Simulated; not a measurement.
Level of theory: DFT PBE, scalar-relativistic, plane waves, PAW. All cells share a 420 eV cutoff and Γ-centred k meshes spaced at most about 0.3 Å⁻¹ (about 0.25 or finer for metals, 2π included). Spin is collinear in cells that carry moments; the others ran without spin or lost their moments.

All energies are static (0 K, no zero-point motion).

Compare these two cells of La4ZrO, each relaxed at this level.

A. (parallel moments up to 0.6 μB)

```cif
data_structure
_symmetry_space_group_name_H-M 'F-43m'
_symmetry_Int_Tables_number 216
_cell_length_a 8.9657
_cell_length_b 8.9657
_cell_length_c 8.9657
_cell_angle_alpha 90.000
_cell_angle_beta 90.000
_cell_angle_gamma 90.000
_cell_volume 720.69
loop_
_atom_site_label
_atom_site_type_symbol
_atom_site_symmetry_multiplicity
_atom_site_Wyckoff_symbol
_atom_site_fract_x
_atom_site_fract_y
_atom_site_fract_z
_atom_site_occupancy
La1 La 16 e 0.37655 0.12345 0.87655 1
Zr1 Zr 4 c 0.25000 0.25000 0.25000 1
O1 O 4 a 0.00000 0.00000 0.00000 1
```

B. (no moments)

```cif
data_structure
_symmetry_space_group_name_H-M 'P-6m2'
_symmetry_Int_Tables_number 187
_cell_length_a 6.3920
_cell_length_b 6.3920
_cell_length_c 5.4301
_cell_angle_alpha 90.000
_cell_angle_beta 90.000
_cell_angle_gamma 120.000
_cell_volume 192.14
loop_
_atom_site_label
_atom_site_type_symbol
_atom_site_symmetry_multiplicity
_atom_site_Wyckoff_symbol
_atom_site_fract_x
_atom_site_fract_y
_atom_site_fract_z
_atom_site_occupancy
La1 La 1 c 0.33333 0.66667 0.00000 1
La2 La 3 k 0.67630 0.83815 0.50000 1
Zr1 Zr 1 a 0.00000 0.00000 0.00000 1
O1 O 1 e 0.66667 0.33333 0.00000 1
```

Task: Which form is favoured at zero pressure, and by what margin per atom?

Result: A is lower, by 195 meV/atom. A has space group F-43m (No. 216), 30.0 Å³/atom and no gap on its mesh; B has space group P-6m2 (No. 187), 32.0 Å³/atom and no gap. The shortest distance is 3.13 Å (La–La) in A and 3.10 Å (La–La) in B. Their magnetic states differ too, which can make part of the margin. The denser one is the lower, and pressure would at first widen the difference. Even the lower one lies +0.68 eV/atom against the reference forms of the elements (uncorrected), so neither is stable at this level. In A, La is surrounded by 6 La at 3.13–3.21 Å, 3 Zr at 3.71 Å and 3 O at 3.72 Å; Zr is surrounded by 12 La at 3.71 Å and 4 O at 3.88 Å; around O lie 12 La at 3.72 Å and 4 Zr at 3.88 Å. In B, La on a site of symmetry -6m2 has 6 La at 3.31 Å, 3 Zr at 3.69 Å and 3 O at 3.69 Å; Zr has 6 La at 3.25 Å, 3 O at 3.69 Å and 3 La at 3.69 Å; O is surrounded by 3 Zr at 3.69 Å, 3 La at 3.69 Å and 12 La at 4.19 Å; 1 more site not described. Both come from invented guesses. The lowest form computed isn't among them: it has space group I4/mmm (No. 139), 34.5 Å³/atom and lies 0.55 eV/atom below the best shown.

The magnetic state reached may not be the lowest. Cells relaxed within their symmetry can be saddle points. Some types were kept out of the candidates beforehand, so the set may lack a known form.
